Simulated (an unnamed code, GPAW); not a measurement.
# A Sn chain with two Ti atoms in line: relaxation, then transmission at several levels, part 2 of 4

Wanted: T(E) of a Sn chain with two Ti atoms in line at a relaxed geometry in two programs, beside the unrelaxed structure.

GPAW 26.7.0 and the unnamed code; unnamed-code plane waves; relaxation of the junction with the lead ends held; PAW set soft_1 (the session's first sound run).

So far. Step 2 (Relaxation): The relaxation lowered the energy of the cell by 1.53 eV.

### Step 3. Plane waves, PBE

Plane waves give the reference curve, free of the bias of atom-centred orbitals.

This step: unnamed-code plane waves; Landauer transmission by layers, zero bias; PAW set soft_1 (unnamed code).

input.yaml

```yaml
crystal:
  lattice:
    - [9.0, 0.0, 0.0]
    - [0.0, 9.0, 0.0]
    - [0.0, 0.0, 37.5244]
  atoms:
    - { symbol: Sn, position: [0.5, 0.5, 0.0366428244] }
    - { symbol: Sn, position: [0.5, 0.5, 0.1099284732] }
    - { symbol: Sn, position: [0.5, 0.5, 0.183214122] }
    - { symbol: Sn, position: [0.5, 0.5, 0.2564997708] }
    - { symbol: Sn, position: [0.6102117063, 0.465148856, 0.3296439328] }
    - { symbol: Sn, position: [0.4933907467, 0.4873278399, 0.3963854849] }
    - { symbol: Ti, position: [0.5198017643, 0.4693400695, 0.4752427073] }
    - { symbol: Ti, position: [0.509921451, 0.4643376765, 0.5249166413] }
    - { symbol: Sn, position: [0.5123090906, 0.4978949153, 0.6038092754] }
    - { symbol: Sn, position: [0.4579009806, 0.3909982309, 0.6704426547] }
    - { symbol: Sn, position: [0.5, 0.5, 0.7435002292] }
    - { symbol: Sn, position: [0.5, 0.5, 0.816785878] }
    - { symbol: Sn, position: [0.5, 0.5, 0.8900715268] }
    - { symbol: Sn, position: [0.5, 0.5, 0.9633571756] }
kpoints:
  mp_grid: { grid: [1, 1, 2] }
hamiltonian:
  xc: pbe
  pseudopotentials: { kind: paw, paw: { folder: soft_1 } }
scf:
  occupations: { method: fermi_dirac, width: 0.1 }
output:
  transmission:
    leads: [[0, 1]]
    e_range: [-2, 2]
    de: 0.025
    kmesh: [1, 1]
    reduced_basis: true
  write_potential: true
  write_density: true
  volumetric_format: npy
```

On the command line:

```sh
> dft run input.yaml --threads 4 --pin off --max-ram 8192MiB --backend cpu --events-out ev --progress --plain --runs-dir out
```

Numbers of over 12 decimals in the logs are rounded to 6 here.

What it wrote:

```text
[...]
Crystal: 14 atoms, lattice volume = 3039.476 Å³
Basis set: ecut = 420 eV, 59305 PW (Γ)
Bands: 116, of which v1, the nominal top of the filled ones, is band 96 counted from 1 (95 counted from 0)
Symmetry: 1 space group operations
[...]
k-points: 2
[...]
SCF iter   1: F=—  HF=-77281.054089 eV  |F-HF|=—  |Δ(HF+E_count)|=         —  Δρ=3.80e-2  dr2=2.10e2  ethr=3.10e-3  ⟨swp⟩=7.5  Hψ=893  notcnv=0
[...]
SCF iter  16: F=-77269.462207 eV  HF=-77269.462207 eV  |F-HF|=3.75e-9  |Δ(HF+E_count)|=   6.56e-9  Δρ=4.32e-7  dr2=1.02e-8  ethr=5.21e-11  ⟨swp⟩=8.0  Hψ=637  notcnv=0
SCF 1 converged in 16 iterations: F = -77269.462207 eV  dr2 = 1.02e-8
[...]
transmission: 47 of 282 steps passed
transmission: 94 of 282 steps passed
[...]
transmission: 282 of 282 steps passed
WARN: The output density's exchange-correlation potential varies sharply where the density is thin. Do not read a vacuum level from v_tot or v_xc, or from such a field of the output density. On a cell that repeats whose density bears no net charge and no dipole along the vacuum's axis use v_es (v_loc + v_h of the components); under efield.dipole_correction with no amplitude use v_es + v_field, which holds any externa [...]
SCF converged after 16 iterations
Free energy (F): -77269.462207 eV
[...]
Internal energy: -77268.806040 eV  (E = F + TS)
E sigma→0 (E₀):  -77269.134124 eV
Entropy (-TS):   -0.656167 eV (-46.869 meV/atom)
Fermi energy:    -2.484929 eV
[...]
--- Band table (eV) ---
  k-point 0: bands = [... 92 lower, -2.8423, -2.8089, -2.5869, -2.5830, -2.3749, -2.3129, -2.2849, -2.2634, ... 16 higher]
  k-point 1: bands = [... 92 lower, -2.8537, -2.8242, -2.6454, -2.5566, -2.3360, -2.3047, -2.2956, -2.2210, ... 16 higher]
--- Transmission ---
  basis      : 717 plane waves across, 47 finite elements along
  points     : 1, standing for a mesh of 1 x 1
  filling    : by the input's occupations and mesh, since the crystals that have channels conduct as metals do. If one of these is a semiconductor, that mesh has misplaced its level
  energies   : 161 from -2.000000 to 2.000000 eV about the Fermi level, 0.025000 eV apart; the leads are filled to 0.000000 eV, and channels, transmission and decay are at 0.000000 eV
  crystal 0  : Sn1, at the sites [0, 1], period 2.7500 Å, over 22.00 Å; its Hamiltonian steps by up to 43.7 meV: too much for a lead, lay more layers or, if its atoms are ordered, name the step of that order
    offset         : up to 0.0000 Å between an atom of the period and one for which it stands
    filled         : 5.4 meV under the level at which it is neutral
    channels       : 3.000000e0 a spin
    conductance    : 2.8697e14 S/m² at 300 K; may be off by some 0.0 % by where its bands' edges are placed, 0.0 % from the distance to neutral
  junction   : crystal 0 to crystal 0, 0.70 to 35.47 Å
    transmission   : 1.692062e-1 a spin
    error estimate : 2.089810e-5 a spin from the reduction of the transverse basis, at the most 3.443709e-3 at -0.875000 eV
    conductance    : 1.6437e13 S/m² at 300 K (1.6437e13 on every other energy)
    error estimate : 0.0 % from the energy spacing and 0.0 % from band edges of the leads and from resonances (wavevectors taken as independent; lower de), 0.0 % from the reduction of the transverse basis, 17.6 % from the steps of its leads' Hamiltonians or their offsets (lay more layers), 0.8 % from the distance to neutral
    resistance     : 5.7352e-2 Ω µm² beyond half of each lead's own
```

Wall time 1.8 min (4 threads of Intel Xeon Platinum 8488C (Sapphire Rapids), shared host); peak memory 3.9 GiB.

Numbers from this step:

```yaml
free_energy: -77269.4622 eV
lead_level: 0 eV from the Fermi level
transmission_at_the_fermi_level_one_spin: 0.1692
open_channels_of_the_lead_at_the_fermi_level_one_spin: 3
step_of_the_potential_along_the_lead: 43.7 meV
offset_of_the_lead: 0 Å
filling_of_the_lead_less_its_bulk_value_in_size: 5.4 meV
conductance: 0.1718 G₀
```

One spin. Transmission, zone mean against energy, zero at the Fermi level:

energy (eV), transmission, zone mean and a bar:
```
   -2.000       0.03 
   -1.900       0.04 
   -1.800       0.06 #
   -1.700       0.10 #
   -1.600       0.18 ###
   -1.500       0.33 ######
   -1.400       0.59 ############
   -1.300       0.84 #################
   -1.225       0.91 ##################
   -1.200       0.91 ##################
   -1.100       0.62 ############
   -1.000       1.00 ####################
   -0.900       0.39 #######
   -0.875       0.84 #################
   -0.800       0.07 #
   -0.700       0.16 ###
   -0.600       0.19 ###
   -0.500       0.23 ####
   -0.400       0.26 #####
   -0.300       0.26 #####
   -0.200       0.24 ####
   -0.100       0.20 ####
    0.000       0.17 ###
    0.100       0.15 ###
    0.175       0.82 ################
    0.200       0.31 ######
    0.300       0.11 ##
    0.400       0.12 ##
    0.500       0.13 ##
    0.600       0.16 ###
    0.700       0.22 ####
    0.800       0.31 ######
    0.900       0.46 #########
    1.000       0.65 #############
    1.100       0.83 #################
    1.200       0.95 ###################
    1.300       0.99 ####################
    1.400       1.00 ####################
    1.500       0.88 ##################
    1.600       1.00 ####################
    1.700       1.00 ####################
    1.800       1.00 ####################
    1.900       1.00 ####################
    1.975       1.48 ##############################
    2.000       1.03 #####################
```

One spin. Open channels, zone mean against energy, zero at the Fermi level:

energy (eV), open channels, zone mean and a bar from the least value:
```
   -2.000       1.00 
   -1.800       1.00 
   -1.600       1.00 
   -1.400       1.00 
   -1.200       1.00 
   -1.000       1.00 
   -0.800       3.00 ##############################
   -0.600       3.00 ##############################
   -0.400       3.00 ##############################
   -0.200       3.00 ##############################
    0.000       3.00 ##############################
    0.200       3.00 ##############################
    0.400       3.00 ##############################
    0.600       3.00 ##############################
    0.800       3.00 ##############################
    1.000       3.00 ##############################
    1.200       3.00 ##############################
    1.400       3.00 ##############################
    1.600       3.00 ##############################
    1.800       3.00 ##############################
    2.000       3.00 ##############################
```

Crystal 0, spin -, k parallel (0, 0); distinct values, listed up to 1.5 1/Å. The Im kz of the slowest decaying states by energy, zero at the Fermi level:

| energy (eV) | decay 1 (Å⁻¹) | decay 2 (Å⁻¹) | decay 3 (Å⁻¹) | decay 4 (Å⁻¹) |
| --- | --- | --- | --- | --- |
| -2.000 | 0.516 | 0.517 | 1.19 | 1.31 |
| -1.800 | 0.472 | 0.472 | 1.17 | 1.29 |
| -1.600 | 0.422 | 0.423 | 1.15 | 1.27 |
| -1.400 | 0.365 | 0.366 | 1.12 | 1.24 |
| -1.200 | 0.297 | 0.298 | 1.10 | 1.22 |
| -1.000 | 0.207 | 0.208 | 1.07 | 1.20 |
| -0.800 | 1.05 | 1.18 | 1.26 | 1.26 |
| -0.600 | 1.02 | 1.16 | 1.24 | 1.24 |
| -0.400 | 0.995 | 1.13 | 1.22 | 1.22 |
| -0.200 | 0.968 | 1.11 | 1.20 | 1.20 |
| 0.000 | 0.940 | 1.08 | 1.18 | 1.18 |
| 0.200 | 0.911 | 1.06 | 1.16 | 1.16 |
| 0.400 | 0.881 | 1.03 | 1.14 | 1.14 |
| 0.600 | 0.850 | 1.01 | 1.12 | 1.12 |
| 0.800 | 0.817 | 0.982 | 1.09 | 1.10 |
| 1.000 | 0.784 | 0.954 | 1.07 | 1.08 |
| 1.200 | 0.749 | 0.926 | 1.04 | 1.05 |
| 1.400 | 0.712 | 0.896 | 1.02 | 1.03 |
| 1.600 | 0.673 | 0.866 | 0.991 | 1.01 |
| 1.800 | 0.632 | 0.835 | 0.963 | 0.982 |
| 2.000 | 0.588 | 0.802 | 0.934 | 0.957 |

Crystal 0, spin -, k parallel (0, 0). Re kz of states that move upwards against energy, zero at the Fermi level:

| energy (eV) | channel 1 (Å⁻¹) | channel 2 (Å⁻¹) | channel 3 (Å⁻¹) |
| --- | --- | --- | --- |
| -2.000 | -1.06 | - | - |
| -1.900 | -1.05 | - | - |
| -1.800 | -1.04 | - | - |
| -1.700 | -1.03 | - | - |
| -1.600 | -1.02 | - | - |
| -1.500 | -1.01 | - | - |
| -1.400 | -1.00 | - | - |
| -1.300 | -0.993 | - | - |
| -1.200 | -0.984 | - | - |
| -1.100 | -0.975 | - | - |
| -1.000 | -0.966 | - | - |
| -0.900 | -0.957 | - | - |
| -0.800 | -0.949 | 0.0525 | 0.0578 |
| -0.700 | -0.940 | 0.161 | 0.163 |
| -0.600 | -0.931 | 0.222 | 0.224 |
| -0.500 | -0.923 | 0.270 | 0.271 |
| -0.400 | -0.914 | 0.311 | 0.312 |
| -0.300 | -0.906 | 0.347 | 0.348 |
| -0.200 | -0.897 | 0.380 | 0.380 |
| -0.100 | -0.889 | 0.410 | 0.411 |
| 0.000 | -0.881 | 0.439 | 0.439 |
| 0.100 | -0.873 | 0.465 | 0.466 |
| 0.200 | -0.864 | 0.491 | 0.492 |
| 0.300 | -0.856 | 0.515 | 0.516 |
| 0.400 | -0.848 | 0.539 | 0.540 |
| 0.500 | -0.840 | 0.562 | 0.562 |
| 0.600 | -0.832 | 0.584 | 0.584 |
| 0.700 | -0.824 | 0.605 | 0.605 |
| 0.800 | -0.816 | 0.626 | 0.626 |
| 0.900 | -0.808 | 0.646 | 0.646 |
| 1.000 | -0.800 | 0.666 | 0.666 |
| 1.100 | -0.792 | 0.685 | 0.685 |
| 1.200 | -0.785 | 0.704 | 0.704 |
| 1.300 | -0.777 | 0.723 | 0.723 |
| 1.400 | -0.769 | 0.741 | 0.741 |
| 1.500 | -0.761 | 0.759 | 0.760 |
| 1.600 | -0.754 | 0.777 | 0.778 |
| 1.700 | -0.746 | 0.795 | 0.795 |
| 1.800 | -0.738 | 0.813 | 0.813 |
| 1.900 | -0.731 | 0.830 | 0.831 |
| 2.000 | -0.723 | 0.848 | 0.848 |

The electrostatic potential energy of an electron (with the applied field's), less the Fermi level, planar mean oscillates, so the rows of the table below give means over windows of 2.64 Å about each position, cut where the curve ends. Its first 14 maxima inside the range that stand out by 2 % of the span (Å: eV): 1.3: 3.05, 2.8: 4.10, 4.1: 3.03, 5.6: 4.12, 6.9: 3.07, 8.2: 4.09, 11.0: 3.97, 12.3: 2.97, 13.6: 3.89, 16.3: 3.72, 18.8: 3.09, 21.3: 3.72, 23.9: 3.88, 25.2: 2.97. Its first 14 minima: 1.0: 2.99, 1.8: 2.98, 3.8: 2.96, 4.5: 2.98, 6.4: 3.01, 7.2: 3.00, 10.0: 2.83, 12.0: 2.89, 12.8: 2.91, 15.2: 2.67, 17.9: 1.97, 19.8: 1.97, 22.3: 2.67, 24.8: 2.91.

Electrostatic potential energy of an electron (with the applied field's), less the Fermi level, planar mean against z; means over each step:

| z (Å) | electrostatic potential energy of an electron (with the applied field's), less the Fermi level, planar mean (eV) |
| --- | --- |
| 1.32 | 3.42 |
| 3.96 | 3.40 |
| 6.60 | 3.43 |
| 9.24 | 3.33 |
| 11.88 | 3.33 |
| 14.52 | 3.16 |
| 17.16 | 2.88 |
| 19.80 | 2.73 |
| 22.44 | 3.13 |
| 25.08 | 3.30 |
| 27.72 | 3.29 |
| 30.36 | 3.42 |
| 33.00 | 3.42 |
| 35.64 | 3.43 |

The valence density, planar mean oscillates, so the rows of the table below give means over windows of 2.79 Å about each position, cut where the curve ends. Its maxima inside the range that stand out by 2 % of the span (Å: e/Å³): 1.3: 0.153, 4.1: 0.154, 6.9: 0.155, 9.7: 0.153, 12.3: 0.153, 14.8: 0.152, 17.9: 0.134, 19.6: 0.133, 22.7: 0.153, 25.2: 0.153, 27.9: 0.153, 30.6: 0.155, 33.4: 0.154, 36.2: 0.153. Its minima: 2.8: 0.0161, 5.6: 0.0162, 8.2: 0.0164, 11.0: 0.0158, 13.6: 0.0218, 16.6: 0.0105, 18.8: 0.0345, 21.0: 0.0105, 23.9: 0.0218, 26.5: 0.0159, 29.3: 0.0164, 32.0: 0.0162, 34.7: 0.0161.

The valence density, planar mean by z; means over each step:

| z (Å) | valence density, planar mean (e/Å³) |
| --- | --- |
| 1.40 | 0.0622 |
| 4.19 | 0.0621 |
| 6.98 | 0.0624 |
| 9.77 | 0.0620 |
| 12.56 | 0.0640 |
| 15.35 | 0.0609 |
| 18.14 | 0.0702 |
| 20.93 | 0.0484 |
| 23.72 | 0.0760 |
| 26.51 | 0.0644 |
| 29.30 | 0.0642 |
| 32.09 | 0.0641 |
| 34.88 | 0.0640 |

The largest of the program's own error estimates on the conductance is 18 %. T at the Fermi level is 0.169; the potential still steps by 43.7 meV from one lead period to the next, more than the program accepts for a lead, so the cell is too short for a firm reference, and the program's own error estimates apply.

[end of part 2 of 4]

[Logs are printed without paths, hosts, clocks, repeated set-up lines and the standing remarks that a program may print on its own settings, such as how far it seeks lower states.]

[Hosts, paths, dates, database ids (printed as entryN), source tags and the programs' standing remarks are cut or masked in the printed files.]
